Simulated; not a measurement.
**Ga2AsP: the cell at several levels of theory**

Aim: relax an ordered 4-atom cell of Ga2AsP on the rocksalt lattice (R-3m) with PBE and r2SCAN and see how far the functionals disagree on the cell. This is a trial cell built on a prototype, not taken from a measured structure, and it needn't be the compound's ground state.

Code: an electronic-structure code. PAW datasets, plane waves, zero pressure. No spin polarisation. The prototype was imposed, so other structures may be more stable.

## (1) The cell

This is the cell as the run starts from it, not yet at rest; its lengths are not the crystal's.

The symmetry is R-3m (No. 166, trigonal); conventional cell a = 3.505 Å, c = 17.171 Å, 15.22 Å³ an atom. Near P stand 6 Ga at 2.48 Å; near As stand 6 Ga at 2.48 Å; near Ga stand 3 P at 2.48 Å and 3 As at 2.48 Å.

The structure in full:

Space group R-3m:H (No. 166). a = 3.505 Å, b = 3.505 Å, c = 17.171 Å, α = 90.00°, β = 90.00°, γ = 120.00°
```csv
atom,site,symmetry,x,y,z
P,3a,-3m,0.0000,0.0000,0.0000
As,3b,-3m,0.3333,0.6667,0.1667
Ga,6c,3m,0.0000,0.0000,0.2500
```

## (2) Relaxation with PBE

input.yaml reads:

```yaml
crystal:
  lattice:
    - [1.7524846077, 1.01179746, 5.7235907611]
    - [-1.7524846077, 1.01179746, 5.7235907611]
    - [0.0, -2.02359492, 5.7235907611]
  atoms:
    - { symbol: P, position: [1.0, 0.0, 0.0] }
    - { symbol: As, position: [0.5, 0.5, 0.5] }
    - { symbol: Ga, position: [0.25, 0.25, 0.25] }
    - { symbol: Ga, position: [0.75, 0.75, 0.75] }
kpoints:
  mp_grid: { grid: [8, 8, 8] }
hamiltonian:
  xc: pbe
scf:
  occupations: { method: fermi_dirac, width: 0.02 }
relax:
  f_tol: 0.005
  cell: {}
```

Started as:

```console
$ dft run input.yaml --threads 2 --pin off --max-ram 2211MiB --backend cpu --events-out ev --progress --plain --runs-dir out
```

Log:

```text
Warning: RAYON_NUM_THREADS=2 ignored (pool sized by the plan → 2); use --threads N
basis.fft_grid_basis auto: the FFT boxes are laid along the combinations [[1, 0, -1], [0, 1, -1], [0, 0, 1]] of the cell's own vectors, 3.505, 3.505 and 6.071 Å long. The dense box has 24×24×45 points. Along the cell's own vectors, as sized, it would have 45×45×45, 3.52 times as many. Of the 12 symmetry operations that the crystal satisfies within crystal.symmetry.tolerance (time reversal apart; of a slab, those that keep its plane) the dense box along the cell's own vectors carries 12, and the one as laid loses 8 of those. basis.fft_grid_basis: typed keeps the cell's own vectors: state it where this run's energies or levels are differenced outside the engine with another run's, or held beside a run that keeps those vectors.
Engine: dft, aarch64-unknown-linux-gnu
Pseudopotentials: kind: paw
Pseudopotential: P, paw, valence charge 5, recommended cutoff 420 eV (normal), P.paw
Pseudopotential: As, paw, valence charge 15, recommended cutoff 420 eV (normal), As.paw
Pseudopotential: Ga, paw, valence charge 13, recommended cutoff 420 eV (normal), Ga.paw
Functional definition: PBE
  parameter kappa = 0.804
  parameter beta = 0.06672455060314922
  exchange = pbe_x(kappa = kappa, mu = beta*pi^2/3)
  correlation = pbe_c(beta = beta)
Crystal: 4 atoms, lattice volume = 60.893 Å³
Basis set: ecut = 420 eV, 1189 PW (Γ), FFT grids on a1−a3, a2−a3, a3, exchange–correlation on 48×48×90 points (8 copies of the dense FFT grid, shifted against one another)
Bands: 28, of which v1, the nominal top of the filled ones, is band 23 counted from 1 (22 counted from 0)
Symmetry: 12 space group operations
Space group: R-3m (ITA 166), of the structure as read, at distance tolerance 3.9e-5 Å
k-points: 65 of 512
Non-local potential: P, projectors of the file, l = 0: 2, l = 1: 2, l = 2: 2
Non-local potential: As, projectors of the file, l = 0: 2, l = 1: 2, l = 2: 3, l = 3: 1
Non-local potential: Ga, projectors of the file, l = 0: 2, l = 1: 2, l = 2: 3, l = 3: 1
PAW form: soft (Blöchl's): semilocal exchange-correlation on the pseudo side does not see the compensation charge
PAW one-centre angular grid: P, 110 points (default); XC on 64 Gauss nodes
PAW one-centre angular grid: As, 590 points (default); XC on 64 Gauss nodes
PAW one-centre angular grid: Ga, 590 points (default); XC on 64 Gauss nodes
Initial density: superposition of atomic densities (neutral atoms: chi_scale 0, normalization atom), corrected by the library's trained network
Initial wavefunctions: pseudopotential atomic-orbital guess
Functional: x = pbe(κ = 0.804, μ = 0.2195149727645171), c = pbe(β = 0.06672455060314922)
SCF iter   1: F=—  HF=-13177.135674 eV  |F-HF|=—  |Δ(HF+E_count)|=         —  Δρ=4.08e-3  dr2=1.27e-2  ethr=1.77e-3  ⟨swp⟩=6.8  Hψ=8694  notcnv=0
preconditioner: auto → Kerker (q_TF=auto, 2.604 Å⁻¹)  [metal: Δε(μ)=0.025 eV  Ē_g=14.781 eV  σ=0.020 eV  W_gap=0.28  n_scr=22 (ndim 8)  ℏωp=28.6 eV  f_vac=0.000  D(μ)=1.98/eV (n_scr^D=16)]
SCF iter   2: F=—  HF=-13177.133086 eV  |F-HF|=—  |Δ(HF+E_count)|=   2.59e-3  Δρ=2.41e-3  dr2=4.77e-3  ethr=2.76e-5  ⟨swp⟩=2.0  Hψ=2636  notcnv=0  defer=32
SCF iter   3: F=—  HF=-13177.132058 eV  |F-HF|=—  |Δ(HF+E_count)|=   1.03e-3  Δρ=5.03e-4  dr2=1.01e-4  ethr=1.04e-5  ⟨swp⟩=2.1  Hψ=2533  notcnv=0  defer=32
SCF iter   4: F=—  HF=-13177.132048 eV  |F-HF|=—  |Δ(HF+E_count)|=   9.29e-6  Δρ=1.57e-4  dr2=2.35e-5  ethr=2.19e-7  ⟨swp⟩=2.0  Hψ=2945  notcnv=0  defer=32
SCF iter   5: F=—  HF=-13177.132040 eV  |F-HF|=—  |Δ(HF+E_count)|=   8.11e-6  Δρ=8.62e-5  dr2=7.85e-6  ethr=5.11e-8  ⟨swp⟩=2.4  Hψ=2757  notcnv=0  defer=32
SCF iter   6: F=—  HF=-13177.132040 eV  |F-HF|=—  |Δ(HF+E_count)|=   2.04e-7  Δρ=2.49e-5  dr2=8.12e-7  ethr=1.71e-8  ⟨swp⟩=2.0  Hψ=2047  notcnv=0  defer=32
SCF iter   7: F=-13177.132040 eV  HF=-13177.132040 eV  |F-HF|=2.57e-8  |Δ(HF+E_count)|=   3.46e-8  Δρ=5.72e-6  dr2=3.80e-8  ethr=2.17e-10  ⟨swp⟩=3.2  Hψ=7239  notcnv=0
SCF 1 converged in 7 iterations: F = -13177.132040 eV  dr2 = 3.80e-8
relax step   1: F+E_penalty+E_count = -13177.13204013 eV  Δ(F+E_penalty+E_count) = +0.000e0 eV  max|allowed force component| = 1.124e0 eV/Å  Δτ_max = 0.0000 Å  P = +22.939 GPa  Ω = 60.893 Å³  (7 SCF iters, dr2 threshold 1.00e-7 eV, accepted)
Crystal: 4 atoms, lattice volume = 69.701 Å³
Basis set: ecut = 420 eV, 1375 PW (Γ), FFT grids on a1−a3, a2−a3, a3, exchange–correlation on 48×48×90 points (8 copies of the dense FFT grid, shifted against one another)
Initial density: handed on by an earlier stage of this run
Initial wavefunctions: those handed on with the density
iter 1 solved again at ethr=6.47e-5 eV; its pass at ethr=3.10e-3 eV (dr2=2.97e-2 eV) is discarded
SCF iter   1: F=—  HF=-13177.908298 eV  |F-HF|=—  |Δ(HF+E_count)|=         —  Δρ=8.69e-3  dr2=3.00e-2  ethr=6.47e-5  ⟨swp⟩=2.0  Hψ=12727  notcnv=0
preconditioner: auto → Kerker (q_TF=auto, 2.546 Å⁻¹)  [metal: Δε(μ)=0.025 eV  Ē_g=14.215 eV  σ=0.020 eV  W_gap=0.30  n_scr=22 (ndim 8)  ℏωp=26.7 eV  f_vac=0.000  D(μ)=2.32/eV (n_scr^D=22)]
SCF iter   2: F=—  HF=-13177.906754 eV  |F-HF|=—  |Δ(HF+E_count)|=   1.54e-3  Δρ=4.91e-3  dr2=1.04e-2  ethr=6.47e-5  ⟨swp⟩=3.0  Hψ=2868  notcnv=0
SCF iter   3: F=—  HF=-13177.908478 eV  |F-HF|=—  |Δ(HF+E_count)|=   1.72e-3  Δρ=1.12e-3  dr2=8.69e-4  ethr=2.26e-5  ⟨swp⟩=3.0  Hψ=3644  notcnv=0
SCF iter   4: F=—  HF=-13177.908316 eV  |F-HF|=—  |Δ(HF+E_count)|=   1.62e-4  Δρ=6.22e-4  dr2=2.16e-4  ethr=1.89e-6  ⟨swp⟩=2.0  Hψ=3600  notcnv=0
SCF iter   5: F=—  HF=-13177.908440 eV  |F-HF|=—  |Δ(HF+E_count)|=   1.23e-4  Δρ=1.67e-4  dr2=2.05e-5  ethr=4.69e-7  ⟨swp⟩=2.0  Hψ=2952  notcnv=0
SCF iter   6: F=—  HF=-13177.908448 eV  |F-HF|=—  |Δ(HF+E_count)|=   8.94e-6  Δρ=8.95e-5  dr2=6.50e-6  ethr=4.46e-8  ⟨swp⟩=2.0  Hψ=3309  notcnv=0
SCF iter   7: F=—  HF=-13177.908448 eV  |F-HF|=—  |Δ(HF+E_count)|=   4.15e-7  Δρ=3.21e-5  dr2=9.08e-7  ethr=1.41e-8  ⟨swp⟩=2.0  Hψ=3295  notcnv=0
SCF iter   8: F=-13177.908448 eV  HF=-13177.908448 eV  |F-HF|=9.30e-10  |Δ(HF+E_count)|=   2.39e-7  Δρ=6.92e-6  dr2=2.87e-8  ethr=8.70e-10  ⟨swp⟩=4.9  Hψ=6767  notcnv=0
SCF 2 converged in 8 iterations: F = -13177.908448 eV  dr2 = 2.87e-8
relax step   2: F+E_penalty+E_count = -13177.90844827 eV  Δ(F+E_penalty+E_count) = -7.764e-1 eV  max|allowed force component| = 2.462e-1 eV/Å  Δτ_max = 0.0680 Å  P = +4.448 GPa  Ω = 69.701 Å³  energy of the carried Pulay correction = -2.991e-3 eV  (8 SCF iters, dr2 threshold 4.00e-7 eV, accepted)
Crystal: 4 atoms, lattice volume = 72.283 Å³
Basis set: ecut = 420 eV, 1425 PW (Γ), FFT grids on a1−a3, a2−a3, a3, exchange–correlation on 48×48×90 points (8 copies of the dense FFT grid, shifted against one another)
iter 1 solved again at ethr=9.13e-6 eV; its pass at ethr=3.10e-3 eV (dr2=4.20e-3 eV) is discarded
SCF iter   1: F=—  HF=-13177.964467 eV  |F-HF|=—  |Δ(HF+E_count)|=         —  Δρ=2.74e-3  dr2=4.08e-3  ethr=9.13e-6  ⟨swp⟩=2.0  Hψ=11973  notcnv=0
preconditioner: auto → Resta (q_TF=auto, 2.530 Å⁻¹)  ε∞=4.5  [insulator: Δε(μ)=0.064 eV  Ē_g=14.008 eV  σ=0.020 eV  W_gap=0.64  n_scr=22 (ndim 8)  ℏωp=26.2 eV  f_vac=0.000  D(μ)=1.40/eV (n_scr^D=2)  ε∞_Penn≈4.5]
SCF iter   2: F=—  HF=-13177.964031 eV  |F-HF|=—  |Δ(HF+E_count)|=   4.36e-4  Δρ=1.42e-3  dr2=7.00e-4  ethr=8.86e-6  ⟨swp⟩=2.1  Hψ=2239  notcnv=0
SCF iter   3: F=—  HF=-13177.964136 eV  |F-HF|=—  |Δ(HF+E_count)|=   1.05e-4  Δρ=3.51e-4  dr2=7.24e-5  ethr=1.52e-6  ⟨swp⟩=2.0  Hψ=2980  notcnv=0
SCF iter   4: F=—  HF=-13177.964156 eV  |F-HF|=—  |Δ(HF+E_count)|=   1.99e-5  Δρ=1.22e-4  dr2=1.00e-5  ethr=1.57e-7  ⟨swp⟩=2.0  Hψ=3298  notcnv=0
SCF iter   5: F=—  HF=-13177.964158 eV  |F-HF|=—  |Δ(HF+E_count)|=   2.47e-6  Δρ=3.61e-5  dr2=1.15e-6  ethr=2.18e-8  ⟨swp⟩=2.0  Hψ=3296  notcnv=0
SCF iter   6: F=-13177.964159 eV  HF=-13177.964159 eV  |F-HF|=1.22e-7  |Δ(HF+E_count)|=   1.70e-7  Δρ=1.48e-5  dr2=1.94e-7  ethr=8.70e-10  ⟨swp⟩=5.0  Hψ=6973  notcnv=0
SCF 3 converged in 6 iterations: F = -13177.964159 eV  dr2 = 1.94e-7
relax step   3: F+E_penalty+E_count = -13177.96415865 eV  Δ(F+E_penalty+E_count) = -5.571e-2 eV  max|allowed force component| = 1.324e-1 eV/Å  Δτ_max = 0.0198 Å  P = +1.066 GPa  Ω = 72.283 Å³  energy of the carried Pulay correction = -3.793e-3 eV  (6 SCF iters, dr2 threshold 4.00e-7 eV, accepted)
[... 11 lines left out ...]
relax step   4: F+E_penalty+E_count = -13177.96993034 eV  Δ(F+E_penalty+E_count) = -5.772e-3 eV  max|allowed force component| = 3.746e-2 eV/Å  Δτ_max = 0.0180 Å  P = -0.253 GPa  Ω = 73.474 Å³  energy of the carried Pulay correction = -4.153e-3 eV  (6 SCF iters, dr2 threshold 4.00e-7 eV, accepted)
[... 10 lines left out ...]
relax step   5: F+E_penalty+E_count = -13177.97178845 eV  Δ(F+E_penalty+E_count) = -1.858e-3 eV  max|allowed force component| = 7.973e-3 eV/Å  Δτ_max = 0.0004 Å  P = -0.031 GPa  Ω = 73.279 Å³  energy of the carried Pulay correction = -4.094e-3 eV  (5 SCF iters, dr2 threshold 4.00e-7 eV, accepted)
[... 9 lines left out ...]
relax step   6: F+E_penalty+E_count = -13177.97180331 eV  Δ(F+E_penalty+E_count) = -1.485e-5 eV  max|allowed force component| = 3.100e-3 eV/Å  Δτ_max = 0.0006 Å  P = -0.017 GPa  Ω = 73.268 Å³  energy of the carried Pulay correction = -4.091e-3 eV  (5 SCF iters, dr2 threshold 3.97e-9 eV, accepted)
[... 12 lines left out ...]
relax step   7: F+E_penalty+E_count = -13177.97860258 eV  Δ(F+E_penalty+E_count) = -6.799e-3 eV  max|allowed force component| = 1.853e-3 eV/Å  Δτ_max = 0.0000 Å  P = +0.109 GPa  Ω = 73.268 Å³  stress off target by 1.72e-1 GPa  SCF on the basis re-selected at this cell (its energy is not comparable with the rows above)  (8 SCF iters)
[... 8 lines left out ...]
relax step   8: F+E_penalty+E_count = -13177.97863451 eV  Δ(F+E_penalty+E_count) = -3.194e-5 eV  max|allowed force component| = 3.890e-4 eV/Å  Δτ_max = 0.0006 Å  P = +0.008 GPa  Ω = 73.364 Å³  energy of the carried Pulay correction = -2.577e-5 eV  (3 SCF iters, dr2 threshold 7.36e-8 eV, accepted)
iter 1 solved again at ethr=4.42e-7 eV; its pass at ethr=3.10e-3 eV (dr2=2.03e-4 eV) is discarded
SCF iter   1: F=—  HF=-13177.978572 eV  |F-HF|=—  |Δ(HF+E_count)|=         —  Δρ=1.12e-4  dr2=2.51e-7  ethr=4.42e-7  ⟨swp⟩=3.4  Hψ=11880  notcnv=0
eigensolver tolerance schedule: the retry pair's looser diagonalisation over-reported the residual by 810.16 of it (diagonalisation noise at 0.13 of the residual, at the tolerance the schedule requests for it); recorded, not acted on — ethr = c·dr2/N_el stays at c = 1.0e-1
preconditioner: auto → Kerker (q_TF=auto, 2.524 Å⁻¹)  [metal: Δε(μ)=0.023 eV  Ē_g=13.941 eV  σ=0.020 eV  W_gap=0.26  n_scr=22 (ndim 8)  ℏωp=26.0 eV  f_vac=0.000  D(μ)=1.77/eV (n_scr^D=16)]
SCF iter   2: F=—  HF=-13177.978639 eV  |F-HF|=—  |Δ(HF+E_count)|=   6.71e-5  Δρ=5.69e-5  dr2=7.41e-8  ethr=5.45e-10  ⟨swp⟩=2.7  Hψ=3444  notcnv=0
SCF iter   3: F=—  HF=-13177.978660 eV  |F-HF|=—  |Δ(HF+E_count)|=   2.12e-5  Δρ=5.13e-6  dr2=7.01e-9  ethr=1.61e-10  ⟨swp⟩=1.7  Hψ=1947  notcnv=0
SCF iter   4: F=—  HF=-13177.978660 eV  |F-HF|=—  |Δ(HF+E_count)|=   1.25e-7  Δρ=1.98e-6  dr2=1.71e-9  ethr=1.52e-11  ⟨swp⟩=2.0  Hψ=3318  notcnv=0
SCF iter   5: F=—  HF=-13177.978660 eV  |F-HF|=—  |Δ(HF+E_count)|=   1.79e-8  Δρ=5.81e-7  dr2=3.09e-10  ethr=3.72e-12  ⟨swp⟩=2.0  Hψ=3270  notcnv=0
SCF iter   6: F=-13177.978660 eV  HF=-13177.978660 eV  |F-HF|=6.37e-11  |Δ(HF+E_count)|=  3.64e-12  Δρ=2.13e-7  dr2=2.79e-11  ethr=1.00e-12  ⟨swp⟩=3.6  Hψ=8146  notcnv=0
SCF 9 converged in 6 iterations: F = -13177.978660 eV  dr2 = 2.79e-11
relax step   9: F+E_penalty+E_count = -13177.97866042 eV  Δ(F+E_penalty+E_count) = -2.590e-5 eV  max|allowed force component| = 3.943e-4 eV/Å  Δτ_max = 0.0000 Å  P = +0.008 GPa  Ω = 73.364 Å³  stress off target by 2.76e-2 GPa  SCF on the basis re-selected at this cell (its energy is not comparable with the rows above)  (6 SCF iters)
basis re-selected at this cell: Δ(F+E_penalty+E_count) = -2.590e-5 eV, ΔP = -0.000 GPa vs the last step (what re-selecting the basis moved, of the pressure what is left beyond the Pulay correction that the steps carried, after the strain that the cell walked since its last selection, with what the two solves' SCF thresholds leave and, on support functions, any second-order correction that the steps lacked; it is no measure of the basis error at this ecutwfc). This SCF's stress stands 2.76e-2 GPa from its target on what of the cell is left free (relax.cell.stress_tol is 5.00e-2 GPa) and its largest allowed force component is 3.94e-4 eV/Å (relax.f_tol is 5.00e-3 eV/Å): within both
SCF converged after 6 iterations
Free energy (F): -13177.978660 eV
Harris-Foulkes:  -13177.978660 eV  (|F-HF|=6.37e-11)
Internal energy: -13177.976403 eV  (E = F + TS)
E sigma→0 (E₀):  -13177.977532 eV
Entropy (-TS):   -0.002258 eV (-0.564 meV/atom)
Fermi energy:    9.788143 eV
--- Per-component energies (eV) ---
  E_band       = -281.028545
  E_kinetic    = 402.728707
  E_local      = -5566.757248  (includes V_loc(G=0)·N_el)
  E_nonlocal   = 212.173417
  E_hartree    = 2761.565413
  E_xc         = -278.420101
  E_vxc        = -255.392301  (∫ρ·V_xc dr)
  E_paw        = -6381.475233  (= ΣΔE_a)
  E_vpaw       = -596.911820  (= ΣTr[D̂ρ^β])
  E_aug_tail   = -0.000190  (compensation charges beyond the density's cutoff)
  E_ewald      = -4327.791168
  E_smearing   = -0.002258  (= −TS)
  E_closure    = 0.000000  (closes the sum)
  Σ components = -13177.978660   (vs F -13177.978660, Δ=0.00e0)
--- Forces (eV/Å), atoms counted from 1 ---
  atom   1  P      0.00000000     0.00000000    -0.00000000
  atom   2  As     0.00000000     0.00000000    -0.00000000
  atom   3  Ga     0.00000000     0.00000000     0.00039426
  atom   4  Ga    -0.00000000    -0.00000000    -0.00039426
  max |Σ_I F_I| component: 2.31e-18 eV/Å
--- Stress (GPa, compression-positive) ---
       -0.001513      -0.000000       0.000000
       -0.000000      -0.001513      -0.000000
        0.000000      -0.000000       0.027627
  P = ⅓ Tr σ = 0.0082 GPa (0.082 kbar)
--- Relaxed structure (7 steps of the walk, 7 accepted, 2 SCFs on fresh bases) ---
  F+E_penalty+E_count = -13177.97866042 eV   max|allowed force component| = 3.943e-4 eV/Å   (the final SCF, on the basis selected at the relaxed cell)
  cell:  # Å, volume = 73.3644 Å³
    - [1.8490229013831538, 1.0675338698513466, 6.194558706966673]
    - [-1.8490229013831538, 1.0675338698513466, 6.194558706966673]
    - [8.886439043471196e-34, -2.1350677397026923, 6.194558706966673]
  atoms:
    - { symbol: P, position: [0.9999999999999999, 1.1102230246251565e-16, 0.0] }
    - { symbol: As, position: [0.49999999999999994, 0.49999999999999994, 0.49999999999999994] }
    - { symbol: Ga, position: [0.2562615533812346, 0.2562615533812346, 0.2562615533812346] }
    - { symbol: Ga, position: [0.7437384466187652, 0.7437384466187652, 0.7437384466187652] }
```

Run time: 31 s. Hardware: 2 threads of Arm Neoverse V1, shared host; peak memory 0.44 GiB.

Step by step:

| step | energy change (meV/atom) | largest force (eV/Å) | pressure (GPa) | volume (Å³/atom) |
| --- | --- | --- | --- | --- |
| 1 | 0.0 | 1.1239 | 22.94 | 15.223 |
| 2 | -194.1 | 0.2462 | 4.45 | 17.425 |
| 3 | -208.0 | 0.1324 | 1.07 | 18.071 |
| 4 | -209.5 | 0.0375 | -0.25 | 18.368 |
| 5 | -209.9 | 0.0080 | -0.03 | 18.320 |
| 6 | -209.9 | 0.0031 | -0.02 | 18.317 |
| 7 | -211.6 | 0.0019 | 0.11 | 18.317 |
| 8 | -211.6 | 0.0004 | 0.01 | 18.341 |
| 9 | -211.7 | 0.0004 | 0.01 | 18.341 |

Step 7 solves the same cell on a plane-wave basis chosen anew, so the energy can jump there without a move.

The table lists every geometry solved, with passes on a fresh basis, whose energies don't compare exactly with the rows above.

```
                       before   after    change
                a (Å)   3.505   3.698   +5.51 %
                c (Å)  17.171  18.584   +8.23 %
     volume (Å³/atom)  15.223  18.341  +20.48 %
shortest distance (Å)   2.478   2.571   +3.74 %
          space group    R-3m    R-3m      same
```

(Part 1 of 2 ends here.)
